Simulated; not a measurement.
The calculation used DFT PBE, scalar-relativistic, plane waves, PAW. All cells share a 420 eV cutoff and Γ-centred k meshes spaced at most about 0.3 Å⁻¹ (about 0.25 or finer for metals, 2π included). No spin polarisation.

Each guess is relaxed in cell and atoms at zero pressure, on a coarse mesh first where it starts far from rest and then on a converged one. The steps can't lower the symmetry of the start, but it can rise. Energies are static (0 K, no zero-point motion).

Two unrelaxed guesses for Ga4SeS:

A.

```yaml
crystal:
  lattice:
    - [4.62627, 0.00000, 0.00000]
    - [0.00000, 4.62627, 0.00000]
    - [0.00000, 0.00000, 6.57325]
  atoms:
    - { symbol: Ga, position: [0.00000, 0.50000, 0.25794] }
    - { symbol: Ga, position: [0.50000, 0.00000, 0.25794] }
    - { symbol: Ga, position: [0.00000, 0.50000, 0.74206] }
    - { symbol: Ga, position: [0.50000, 0.00000, 0.74206] }
    - { symbol: Se, position: [0.00000, 0.00000, 0.50000] }
    - { symbol: S, position: [0.50000, 0.50000, 0.00000] }
```

B.

```yaml
crystal:
  lattice:
    - [0.00000, 4.03356, 4.03356]
    - [4.03356, 0.00000, 4.03356]
    - [4.03356, 4.03356, 0.00000]
  atoms:
    - { symbol: Ga, position: [0.87311, 0.37563, 0.37563] }
    - { symbol: Ga, position: [0.37563, 0.37563, 0.37563] }
    - { symbol: Ga, position: [0.37563, 0.87311, 0.37563] }
    - { symbol: Ga, position: [0.37563, 0.37563, 0.87311] }
    - { symbol: Se, position: [0.00000, 0.00000, 0.00000] }
    - { symbol: S, position: [0.75000, 0.75000, 0.75000] }
```

**Question.** Do they relax into the same structure? If not, which is lower?

**Answer.** No. A ends lower, by 174 meV/atom. A: P4/mmm at 23.4 Å³/atom → P4/mmm at 25.1 Å³/atom; B: F-43m at 21.9 Å³/atom → F-43m at 20.6 Å³/atom. The shortest distance is 2.89 Å (Ga–S) in the end of A and 2.79 Å (Ga–Ga) in the end of B. End of A. Conventional cell: a = 4.375 Å, c = 7.864 Å. Around Ga lie 2 S at 2.89 Å, 2 Se at 2.99 Å and 4 Ga at 3.09 Å; Se has 8 Ga at 2.99 Å; S is surrounded by 8 Ga at 2.89 Å. End of B. Conventional cell: a = 7.908 Å. Ga has 6 Ga at 2.79–2.80 Å, 3 S at 3.28 Å and 3 Se at 3.28 Å; Se is surrounded by 12 Ga at 3.28 Å and 4 S at 3.42 Å; S has 12 Ga at 3.28 Å and 4 Se at 3.42 Å (long contacts).

Ends held by symmetry can be saddle points.
